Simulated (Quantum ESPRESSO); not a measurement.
# BP, zinc blende or diamond type, strained in the (001) plane: a series in biaxial strain in the plane, part 3 of 6

Wanted: a table for BP, zinc blende or diamond type, strained in the (001) plane against biaxial strain in the plane, and what can be fitted to it.

Quantum ESPRESSO 7.5; plane-wave DFT, PBE, GBRV ultrasoft pseudopotentials.

So far. Step 2 (Relaxing cell and ions of the reference):  The last row is no step: it is a fresh SCF in the final cell with a new plane-wave basis, +0 meV from the row before. Step 3 (Variable-cell relaxation, -4 %):  The last row is no step: it is a fresh SCF in the final cell with a new plane-wave basis, -0 meV from the row before.

## (5) Complex bands with pwcond.x, -4 %

Level of this step: complex band structure by pwcond; plane-wave DFT, PBE, GBRV ultrasoft pseudopotentials (Quantum ESPRESSO).

pwcond with ikind = 0 solves for the decaying states at each energy.

m0.cbs.in

```
&inputcond
  outdir = './out'
  prefixl = 'm0.scf'
  band_file = 'm0.cbs'
  ikind = 0
  ewind = 4.0
  epsproj = 1e-05
  nz1 = 7
  energy0 = 3.5
  denergy = -0.1
/
3
  0.00000000 0.00000000 1.00000000
  0.50000000 0.00000000 1.00000000
  0.50000000 0.50000000 1.00000000
46
```

The run is started by

```bash
OMP_NUM_THREADS=1 mpirun -n 4 pwcond.x -in m0.cbs.in > m0.cbs.out
```

The program printed:

```text
[banner, memory and clock lines left out]
Program PWCOND v.7.5 starts

          URL

     ./out/m0.scf.save/

     IMPORTANT: XC functional enforced from input :
     Exchange-correlation= PBE
                           (   1   4   3   4   0   0   0)
     Any further DFT definition will be discarded
     Please, verify this is what you really want

     Reading collected, re-writing distributed wavefunctions

===== INPUT FILE containing the left lead =====

     GEOMETRY:

     lattice parameter (alat)  =       5.8322  a.u.
     the volume                =     297.2347 (a.u.)^3
     the cross section         =      34.0145 (a.u.)^2
     l of the unit cell        =       1.4983 (alat)
     number of atoms/cell      =            4
     number of atomic types    =            2

     crystal axes: (cart. coord. in units of alat)
               a(1) = (  1.0000  0.0000  0.0000 )
               a(2) = (  0.0000  1.0000  0.0000 )
               a(3) = (  0.0000  0.0000  1.4983 )

   Cartesian axes

     site n.     atom                  positions (alat units)
          1        B      tau(  1)=(  0.0000  0.0000  1.4983  )
          2        P      tau(  2)=(  0.5000  0.0000  0.3746  )
          3        B      tau(  3)=(  0.5000  0.5000  0.7492  )
          4        P      tau(  4)=(  0.0000  0.5000  1.1237  )

     nr1s                      =           24
     nr2s                      =           24
     nr3s                      =           36
     nr1sx                     =           24
     nr2sx                     =           24
     nr3sx                     =           36
     nr1                       =           27
     nr2                       =           27
     nr3                       =           40
     nr1x                      =           27
     nr2x                      =           27
     nr3x                      =           40

 _______________________________
  Radii of nonlocal spheres:

     type       ibeta     ang. mom.          radius (alat units)
       B          1         0                    0.2145
       B          2         0                    0.2145
       B          3         1                    0.2145
       B          4         1                    0.2145
       P          1         0                    0.2580
       P          2         0                    0.2580
       P          3         1                    0.2580
       P          4         1                    0.2580
       P          5         2                    0.2580
       P          6         2                    0.2580
----- General information -----

----- Complex band structure calculation -----

     nrx                       =           24
     nry                       =           24
     nz1                       =            7

     energy0               =         3.5E+00
     denergy               =        -1.0E-01
     nenergy               =         46
     ecut2d                =         4.0E+01
     ewind                 =         4.0E+00
     epsproj               =         1.0E-05

     number of k_|| points=    3
                       cryst. coord.
        k(    1) = (   0.0000000   0.0000000), wk =   0.3333333
        k(    2) = (   0.5000000   0.0000000), wk =   0.3333333
        k(    3) = (   0.5000000   0.5000000), wk =   0.3333333
----- Information about left lead -----

     nocros                   =            8
     noins                    =           44
     norb                     =           60
     norbf                    =           60
     nrz                      =           36

      iorb      type   ibeta   ang. mom.   m       position (alat)
        1        1       1        0        1   taunew(   1)=(  0.0000  0.0000  0.0000)
        2        1       2        0        1   taunew(   2)=(  0.0000  0.0000  0.0000)
        3        1       3        1        1   taunew(   3)=(  0.0000  0.0000  0.0000)
        4        1       3        1        2   taunew(   4)=(  0.0000  0.0000  0.0000)
        5        1       3        1        3   taunew(   5)=(  0.0000  0.0000  0.0000)
        6        1       4        1        1   taunew(   6)=(  0.0000  0.0000  0.0000)
        7        1       4        1        2   taunew(   7)=(  0.0000  0.0000  0.0000)
        8        1       4        1        3   taunew(   8)=(  0.0000  0.0000  0.0000)
        9        2       1        0        1   taunew(   9)=(  0.5000  0.0000  0.3746)
       10        2       2        0        1   taunew(  10)=(  0.5000  0.0000  0.3746)
       11        2       3        1        1   taunew(  11)=(  0.5000  0.0000  0.3746)
       12        2       3        1        2   taunew(  12)=(  0.5000  0.0000  0.3746)
       13        2       3        1        3   taunew(  13)=(  0.5000  0.0000  0.3746)
       14        2       4        1        1   taunew(  14)=(  0.5000  0.0000  0.3746)
       15        2       4        1        2   taunew(  15)=(  0.5000  0.0000  0.3746)
       16        2       4        1        3   taunew(  16)=(  0.5000  0.0000  0.3746)
       17        2       5        2        1   taunew(  17)=(  0.5000  0.0000  0.3746)
       18        2       5        2        2   taunew(  18)=(  0.5000  0.0000  0.3746)
       19        2       5        2        3   taunew(  19)=(  0.5000  0.0000  0.3746)
       20        2       5        2        4   taunew(  20)=(  0.5000  0.0000  0.3746)
       21        2       5        2        5   taunew(  21)=(  0.5000  0.0000  0.3746)
       22        2       6        2        1   taunew(  22)=(  0.5000  0.0000  0.3746)
       23        2       6        2        2   taunew(  23)=(  0.5000  0.0000  0.3746)
       24        2       6        2        3   taunew(  24)=(  0.5000  0.0000  0.3746)
       25        2       6        2        4   taunew(  25)=(  0.5000  0.0000  0.3746)
       26        2       6        2        5   taunew(  26)=(  0.5000  0.0000  0.3746)
       27        1       1        0        1   taunew(  27)=(  0.5000  0.5000  0.7492)
       28        1       2        0        1   taunew(  28)=(  0.5000  0.5000  0.7492)
       29        1       3        1        1   taunew(  29)=(  0.5000  0.5000  0.7492)
       30        1       3        1        2   taunew(  30)=(  0.5000  0.5000  0.7492)
       31        1       3        1        3   taunew(  31)=(  0.5000  0.5000  0.7492)
       32        1       4        1        1   taunew(  32)=(  0.5000  0.5000  0.7492)
       33        1       4        1        2   taunew(  33)=(  0.5000  0.5000  0.7492)
       34        1       4        1        3   taunew(  34)=(  0.5000  0.5000  0.7492)
       35        2       1        0        1   taunew(  35)=(  0.0000  0.5000  1.1237)
       36        2       2        0        1   taunew(  36)=(  0.0000  0.5000  1.1237)
       37        2       3        1        1   taunew(  37)=(  0.0000  0.5000  1.1237)
       38        2       3        1        2   taunew(  38)=(  0.0000  0.5000  1.1237)
       39        2       3        1        3   taunew(  39)=(  0.0000  0.5000  1.1237)
       40        2       4        1        1   taunew(  40)=(  0.0000  0.5000  1.1237)
       41        2       4        1        2   taunew(  41)=(  0.0000  0.5000  1.1237)
       42        2       4        1        3   taunew(  42)=(  0.0000  0.5000  1.1237)
       43        2       5        2        1   taunew(  43)=(  0.0000  0.5000  1.1237)
       44        2       5        2        2   taunew(  44)=(  0.0000  0.5000  1.1237)
       45        2       5        2        3   taunew(  45)=(  0.0000  0.5000  1.1237)
       46        2       5        2        4   taunew(  46)=(  0.0000  0.5000  1.1237)
       47        2       5        2        5   taunew(  47)=(  0.0000  0.5000  1.1237)
       48        2       6        2        1   taunew(  48)=(  0.0000  0.5000  1.1237)
       49        2       6        2        2   taunew(  49)=(  0.0000  0.5000  1.1237)
       50        2       6        2        3   taunew(  50)=(  0.0000  0.5000  1.1237)
       51        2       6        2        4   taunew(  51)=(  0.0000  0.5000  1.1237)
       52        2       6        2        5   taunew(  52)=(  0.0000  0.5000  1.1237)
       53        1       1        0        1   taunew(  53)=(  0.0000  0.0000  1.4983)
       54        1       2        0        1   taunew(  54)=(  0.0000  0.0000  1.4983)
       55        1       3        1        1   taunew(  55)=(  0.0000  0.0000  1.4983)
       56        1       3        1        2   taunew(  56)=(  0.0000  0.0000  1.4983)
       57        1       3        1        3   taunew(  57)=(  0.0000  0.0000  1.4983)
       58        1       4        1        1   taunew(  58)=(  0.0000  0.0000  1.4983)
       59        1       4        1        2   taunew(  59)=(  0.0000  0.0000  1.4983)
       60        1       4        1        3   taunew(  60)=(  0.0000  0.0000  1.4983)
    k slab    z(k)  z(k+1)     crossing(iorb=1,norb)
    1   0.0000 0.0416 0.0416   111111110000000000000000000000000000000000000000000000000000
    2   0.0416 0.0832 0.0416   111111110000000000000000000000000000000000000000000000000000
    3   0.0832 0.1249 0.0416   111111111111111111111111110000000000000000000000000000000000
    4   0.1249 0.1665 0.0416   111111111111111111111111110000000000000000000000000000000000
    5   0.1665 0.2081 0.0416   111111111111111111111111110000000000000000000000000000000000
    6   0.2081 0.2497 0.0416   111111111111111111111111110000000000000000000000000000000000
    7   0.2497 0.2913 0.0416   000000001111111111111111110000000000000000000000000000000000
    8   0.2913 0.3330 0.0416   000000001111111111111111110000000000000000000000000000000000
    9   0.3330 0.3746 0.0416   000000001111111111111111110000000000000000000000000000000000
   10   0.3746 0.4162 0.0416   000000001111111111111111110000000000000000000000000000000000
   11   0.4162 0.4578 0.0416   000000001111111111111111110000000000000000000000000000000000
   12   0.4578 0.4994 0.0416   000000001111111111111111110000000000000000000000000000000000
   13   0.4994 0.5411 0.0416   000000001111111111111111111111111100000000000000000000000000
   14   0.5411 0.5827 0.0416   000000001111111111111111111111111100000000000000000000000000
   15   0.5827 0.6243 0.0416   000000001111111111111111111111111100000000000000000000000000
   16   0.6243 0.6659 0.0416   000000001111111111111111111111111100000000000000000000000000
   17   0.6659 0.7075 0.0416   000000000000000000000000001111111100000000000000000000000000
   18   0.7075 0.7492 0.0416   000000000000000000000000001111111100000000000000000000000000
   19   0.7492 0.7908 0.0416   000000000000000000000000001111111100000000000000000000000000
   20   0.7908 0.8324 0.0416   000000000000000000000000001111111100000000000000000000000000
   21   0.8324 0.8740 0.0416   000000000000000000000000001111111111111111111111111100000000
   22   0.8740 0.9156 0.0416   000000000000000000000000001111111111111111111111111100000000
   23   0.9156 0.9573 0.0416   000000000000000000000000001111111111111111111111111100000000
   24   0.9573 0.9989 0.0416   000000000000000000000000001111111111111111111111111100000000
   25   0.9989 1.0405 0.0416   000000000000000000000000000000000011111111111111111100000000
   26   1.0405 1.0821 0.0416   000000000000000000000000000000000011111111111111111100000000
   27   1.0821 1.1237 0.0416   000000000000000000000000000000000011111111111111111100000000
   28   1.1237 1.1654 0.0416   000000000000000000000000000000000011111111111111111100000000
   29   1.1654 1.2070 0.0416   000000000000000000000000000000000011111111111111111100000000
   30   1.2070 1.2486 0.0416   000000000000000000000000000000000011111111111111111100000000
   31   1.2486 1.2902 0.0416   000000000000000000000000000000000011111111111111111111111111
   32   1.2902 1.3318 0.0416   000000000000000000000000000000000011111111111111111111111111
   33   1.3318 1.3735 0.0416   000000000000000000000000000000000011111111111111111111111111
   34   1.3735 1.4151 0.0416   000000000000000000000000000000000011111111111111111111111111
   35   1.4151 1.4567 0.0416   000000000000000000000000000000000000000000000000000011111111
   36   1.4567 1.4983 0.0416   000000000000000000000000000000000000000000000000000011111111
 ngper, shell number =          109          18
 ngper, n2d =          109          92
---  E-Ef =    3.5000000  k =    0.0000000   0.0000000
---  ie =          1  ik =          1
 Nchannels of the left tip =            4
 Right moving states:
   k1(2pi/a)   k2(2pi/a)   E-Ef (eV)
  -0.0366625   0.0000000   3.5000000
   0.0907482  -0.0000000   3.5000000
   0.0907482  -0.0000000   3.5000000
   0.3544189  -0.0000000   3.5000000
 Left moving states:
   k1(2pi/a)   k2(2pi/a)   E-Ef (eV)
   0.0366621   0.0000000   3.5000000
  -0.0907459  -0.0000000   3.5000000
  -0.0907459  -0.0000000   3.5000000
  -0.3544199  -0.0000000   3.5000000

---  E-Ef =    3.4000000  k =    0.0000000   0.0000000
---  ie =          2  ik =          1
 Nchannels of the left tip =            4
 Right moving states:
   k1(2pi/a)   k2(2pi/a)   E-Ef (eV)
   0.0725530  -0.0000000   3.4000000
   0.0725530  -0.0000000   3.4000000
  -0.1009449   0.0000000   3.4000000
   0.3412130  -0.0000000   3.4000000
 Left moving states:
   k1(2pi/a)   k2(2pi/a)   E-Ef (eV)
  -0.0725507  -0.0000000   3.4000000
  -0.0725507  -0.0000000   3.4000000
   0.1009445   0.0000000   3.4000000
  -0.3412140  -0.0000000   3.4000000
[... further energies and points left out ...]
---  E-Ef =   -0.9000000  k =    0.5000000   0.5000000
---  ie =         45  ik =          3
 Nchannels of the left tip =            0
 Right moving states:
   k1(2pi/a)   k2(2pi/a)   E-Ef (eV)
 Left moving states:
   k1(2pi/a)   k2(2pi/a)   E-Ef (eV)

---  E-Ef =   -1.0000000  k =    0.5000000   0.5000000
---  ie =         46  ik =          3
 Nchannels of the left tip =            0
 Right moving states:
   k1(2pi/a)   k2(2pi/a)   E-Ef (eV)
 Left moving states:
   k1(2pi/a)   k2(2pi/a)   E-Ef (eV)

Note: The following floating-point exceptions are signalling: IEEE_UNDERFLOW_FLAG IEEE_DENORMAL
Note: The following floating-point exceptions are signalling: IEEE_UNDERFLOW_FLAG IEEE_DENORMAL
Note: The following floating-point exceptions are signalling: IEEE_UNDERFLOW_FLAG IEEE_DENORMAL
Note: The following floating-point exceptions are signalling: IEEE_UNDERFLOW_FLAG IEEE_DENORMAL
```

It took 25 s on 4 MPI ranks of Intel Xeon 6975P-C (Granite Rapids), shared host; peak memory 0.25 GiB.

K across = (0, 0) in the cell's reciprocal vectors; values within 0.0025 1/Å of each other count once, columns are sorted by size at each energy, a dash where no further value was kept. Table of Im kz of the slowest decaying states by energy, zero at the highest filled level of the SCF mesh:

| energy (eV) | decay 1 (Å⁻¹) | decay 2 (Å⁻¹) | decay 3 (Å⁻¹) |
| --- | --- | --- | --- |
| -1.00 | 0.877 | 1.97 | 2.00 |
| -0.80 | 0.842 | 1.95 | 1.99 |
| -0.60 | 0.048 | 0.806 | 1.94 |
| -0.40 | 0.139 | 0.767 | 1.92 |
| -0.10 | 0.209 | 0.705 | 1.90 |
| 0.00 | 0.005 | 0.227 | 0.683 |
| 0.10 | 0.077 | 0.243 | 0.661 |
| 0.30 | 0.127 | 0.272 | 0.613 |
| 0.50 | 0.157 | 0.296 | 0.56 |
| 0.70 | 0.177 | 0.318 | 0.502 |
| 0.90 | 0.191 | 0.337 | 0.434 |
| 1.10 | 0.201 | 0.353 | 1.81 |
| 1.40 | 0.135 | 0.207 | 0.377 |
| 1.60 | 0.16 | 0.208 | 0.391 |
| 1.80 | 0.134 | 0.205 | 0.403 |
| 2.00 | 0.199 | 0.415 | 1.75 |
| 2.20 | 0.189 | 0.425 | 1.73 |
| 2.40 | 0.176 | 0.434 | 1.71 |
| 2.60 | 0.158 | 0.443 | 1.70 |
| 2.90 | 0.118 | 0.455 | 1.67 |
| 3.10 | 0.072 | 0.463 | 1.66 |
| 3.30 | 0.47 | 1.64 | 1.69 |
| 3.50 | 0.476 | 1.62 | 1.68 |

K across = (1/2, 0) in the cell's reciprocal vectors; values within 0.0025 1/Å of each other count once, columns are sorted by size at each energy, a dash where no further value was kept. The Im kz of the slowest decaying states by energy, zero at the highest filled level of the SCF mesh:

| energy (eV) | decay 1 (Å⁻¹) | decay 2 (Å⁻¹) | decay 3 (Å⁻¹) |
| --- | --- | --- | --- |
| -1.00 | 0.248 | 0.564 | 1.35 |
| -0.80 | 0.258 | 0.6 | 1.33 |
| -0.60 | 0.266 | 0.624 | 1.30 |
| -0.40 | 0.273 | 0.641 | 1.28 |
| -0.10 | 0.281 | 0.657 | 1.24 |
| 0.00 | 0.282 | 0.66 | 1.23 |
| 0.10 | 0.284 | 0.662 | 1.22 |
| 0.30 | 0.286 | 0.665 | 1.19 |
| 0.50 | 0.287 | 0.664 | 1.16 |
| 0.70 | 0.286 | 0.662 | 1.14 |
| 0.90 | 0.284 | 0.658 | 1.11 |
| 1.10 | 0.281 | 0.651 | 1.08 |
| 1.40 | 0.273 | 0.639 | 1.03 |
| 1.60 | 0.266 | 0.628 | 1.00 |
| 1.80 | 0.257 | 0.617 | 0.969 |
| 2.00 | 0.247 | 0.603 | 0.936 |
| 2.20 | 0.234 | 0.588 | 0.9 |
| 2.40 | 0.219 | 0.572 | 0.863 |
| 2.60 | 0.2 | 0.554 | 0.824 |
| 2.90 | 0.163 | 0.524 | 0.759 |
| 3.10 | 0.127 | 0.501 | 0.712 |
| 3.30 | 0.068 | 0.477 | 0.66 |
| 3.50 | 0.449 | 0.6 | 2.06 |

K across = (1/2, 1/2) in the cell's reciprocal vectors; values within 0.0025 1/Å of each other count once, columns are sorted by size at each energy, a dash where no further value was kept. Im kz of the slowest decaying states against energy, zero at the highest filled level of the SCF mesh:

| energy (eV) | decay 1 (Å⁻¹) | decay 2 (Å⁻¹) | decay 3 (Å⁻¹) |
| --- | --- | --- | --- |
| -1.00 | 0.305 | 0.308 | 2.27 |
| -0.80 | 0.293 | 0.298 | 2.26 |
| -0.60 | 0.279 | 0.287 | 2.25 |
| -0.40 | 0.263 | 0.274 | 2.23 |
| -0.10 | 0.234 | 0.252 | 2.22 |
| 0.00 | 0.223 | 0.243 | 2.21 |
| 0.10 | 0.21 | 0.233 | 2.20 |
| 0.30 | 0.181 | 0.212 | 2.19 |
| 0.50 | 0.144 | 0.187 | 2.18 |
| 0.70 | 0.089 | 0.157 | 2.17 |
| 0.90 | 0.115 | 2.15 | 2.35 |
| 1.10 | 0.041 | 2.14 | 2.34 |
| 1.40 | 2.12 | 2.32 | 2.50 |
| 1.60 | 2.11 | 2.31 | 2.49 |
| 1.80 | 2.09 | 2.3 | 2.48 |
| 2.00 | 2.08 | 2.29 | 2.47 |
| 2.20 | 2.07 | 2.28 | 2.45 |
| 2.40 | 2.05 | 2.27 | - |
| 2.60 | 2.04 | 2.25 | 2.43 |
| 2.90 | 2.02 | 2.24 | 2.41 |
| 3.10 | 2.00 | 2.23 | 2.39 |
| 3.30 | 1.99 | 2.21 | 2.38 |
| 3.50 | 1.98 | 2.20 | 2.37 |

(Continued in part 4 of 6.)

[Logs are printed without paths, hosts, clocks, repeated set-up lines and the standing remarks that a program may print on its own settings, such as how far it seeks lower states.]

[Hosts, paths, dates, database ids (printed as entryN), source tags and the programs' standing remarks are cut or masked in the printed files.]

[Maps of the electrostatic potential energy from the unnamed code leave out the sawtooth potential of an applied field or a dipole correction, so their vacuum need not be flat; planar profiles and work functions include it.]
